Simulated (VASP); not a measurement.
Crystal: AlP3.

```
Al P
1.0
     4.60750    0.00000    0.00000
    -2.30375    3.99021    0.00000
     0.00000    0.00000    7.21720
Al P
2 6
Direct
  0.00000 0.00000 0.00000
  0.00000 0.00000 0.50000
  0.38187 0.00000 0.25000
  0.38187 0.38187 0.75000
  0.00000 0.38187 0.25000
  0.61813 0.00000 0.75000
  0.61813 0.61813 0.25000
  0.00000 0.61813 0.75000
```

The cell was built by a generator and needn't be a form met in nature.

| Quantity | Value |
| --- | --- |
| Program | VASP 6.6.1 |
| Task | relaxation of cell and atoms |
| Functional | PBE |
| Potentials or basis | VASP PAW PBE potentials, release 64 (Al, P) |
| Cutoff | 600 eV |
| k mesh | 6 × 6 × 4 |
| Occupations | gaussian, width 0.1 eV |
| Spin | no spin polarisation |

At the start: pressure 1.1 GPa; volume 16.59 Å³/atom.

How do energy, volume and symmetry change on relaxing?

Over 4 steps the energy falls by 3.6 meV/atom and the volume is 16.75 Å³/atom (+1.0 %); space group P6_3/mcm (No. 193, to 0.05 Å).

Step by step:
| step | energy change (eV) | largest force (eV/Å) | pressure (GPa) | volume (Å³) |
| --- | --- | --- | --- | --- |
| 1 | 0.0000 | 0.1076 | 1.11 | 132.69 |
| 2 | -0.0274 | 0.0347 | -0.53 | 134.90 |
| 3 | -0.0275 | 0.0386 | -0.45 | 134.78 |
| 4 | -0.0292 | 0.0030 | 0.05 | 134.01 |

Final structure:
```cif
data_structure
_symmetry_space_group_name_H-M 'P 1'
_symmetry_Int_Tables_number 1
_cell_length_a 4.6563
_cell_length_b 4.6563
_cell_length_c 7.1373
_cell_angle_alpha 90.000
_cell_angle_beta 90.000
_cell_angle_gamma 120.000
_cell_volume 134.01
loop_
_atom_site_label
_atom_site_type_symbol
_atom_site_fract_x
_atom_site_fract_y
_atom_site_fract_z
_atom_site_occupancy
Al1 Al 0.00000 0.00000 0.00000 1
Al2 Al 0.00000 0.00000 0.50000 1
P1 P 0.38034 0.00000 0.25000 1
P2 P 0.38034 0.38034 0.75000 1
P3 P 0.00000 0.38034 0.25000 1
P4 P 0.61966 0.00000 0.75000 1
P5 P 0.61966 0.61966 0.25000 1
P6 P 0.00000 0.61966 0.75000 1
```

Run time: the PBE cell relaxation behind this (8 atoms in its input) took 2 min of wall time on one MPI rank of Intel Xeon Platinum 8488C (Sapphire Rapids). The command was `mpirun -np 1 vasp_std > vasp.out`. The host was shared with other jobs, which can slow a run.
